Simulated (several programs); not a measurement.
CdCl2 (CdCl2 type) from semi-empirical methods to plane-wave DFT

CdCl2 in the CdCl2-type structure, relaxed with r2SCAN+rVV10 in the unnamed code, was computed with several methods. The symmetry is R-3m (No. 166, trigonal); a = 3.832 Å, c = 17.471 Å in the conventional setting, 24.69 Å³ an atom. Cd has 6 Cl at 2.64 Å; Cl has 3 Cd at 2.64 Å. No spin polarisation and no zero-point or thermal motion.

```
CELL_PARAMETERS angstrom
1.91608 1.10625 5.82365
-1.91608 1.10625 5.82365
0.00000 -2.21250 5.82365
ATOMIC_POSITIONS crystal
Cd 0.00000 0.00000 0.00000
Cl 0.25114 0.25114 0.25114
Cl 0.74886 0.74886 0.74886
```

Gaps and times are for a single point on this cell; volume and bulk modulus come from each method's own relaxation or energy curve at fixed shape, which is too stiff where a cell has free coordinates or axes. Times are rough, from shared hosts (Arm Neoverse V1; Intel Xeon Processor @ 2.50GHz), and each method has its own mesh and cell size. A double dagger marks a value from a curve with shape and coordinates held. PM6 (MOPAC), PM7 (MOPAC), GFN1-xTB (tblite), GFN2-xTB (tblite) treat a cluster of cells at its zone centre, which samples few k points: where these miss a band edge, the gap comes out too large for that reason alone. Gaps from k meshes are read at a limited set of points (mesh, symmetry points, PBE's band edges), so each method's own least gap may be somewhat smaller. xTB and the PM methods were fitted mostly to molecules, and can miss a solid's gap by electronvolts. Minimal bases can be far off for gaps. Times of the plane-wave ladder aren't listed, since it ran on unlike processors and cards. Curves at held shape can't give the bulk modulus of a layered or molecular crystal, so none is listed. GLLB-SC's gap includes the derivative discontinuity. d marks a direct gap, i an indirect one (no mark: not told apart), a dash a value that wasn't computed or didn't pass its checks.

```csv
method,kind,gap (eV),own volume (Å³/atom),bulk modulus (GPa),atoms computed,processor time
PBE-D3(BJ),semilocal,–,25.15,–,3,–
r2SCAN+rVV10,semilocal,–,24.69,–,3,–
PBE-D4,semilocal,–,25.23,–,3,–
light PBE (260 eV and a coarse mesh),light plane-wave,3.53 i,–,–,3,1.3 s
GFN1-xTB (tblite),tight binding,3.00,23.19‡,–,cluster,–
PBE,semilocal,3.52 i,–,–,3,–
GFN2-xTB (tblite),tight binding,4.34,23.38‡,–,cluster,–
PM6 (MOPAC),semi-empirical,3.38,–,–,cluster,–
PBE/SZV (CP2K),small basis,3.40 i,–,–,3,–
LDA,semilocal,3.18 i,–,–,3,–
PBE/single zeta (GPAW),small basis,3.42 i,–,–,3,–
r2SCAN,semilocal,4.17 i,–,–,3,–
PM7 (MOPAC),semi-empirical,7.57,22.76‡,–,cluster,–
PBE/DZVP (CP2K),small basis,3.46 i,26.50‡,–,3,–
PBE+SOC,semilocal,3.51 i,–,–,3,–
GLLB-SC (GPAW),model potential,5.99,–,–,3,–
PBE0,hybrid,5.65 i,–,–,3,–
HSE06,hybrid,4.92 i,–,–,3,–
DDH-PBE0,hybrid,5.97 i,–,–,3,–
HSE06+SOC,hybrid,4.91 i,–,–,3,–
```

Against HSE06 (4.92 eV) and with closed or daggered gaps left aside, the nearest gap at the points sampled is that of HSE06+SOC (-0.01 eV) and the farthest that of PM7 (MOPAC) (+2.65 eV). HSE06 is only a yardstick of convenience: for gaps this wide it usually falls short of measured ones, so a larger value can be the better one.

Only the rows marked +SOC include spin-orbit coupling.
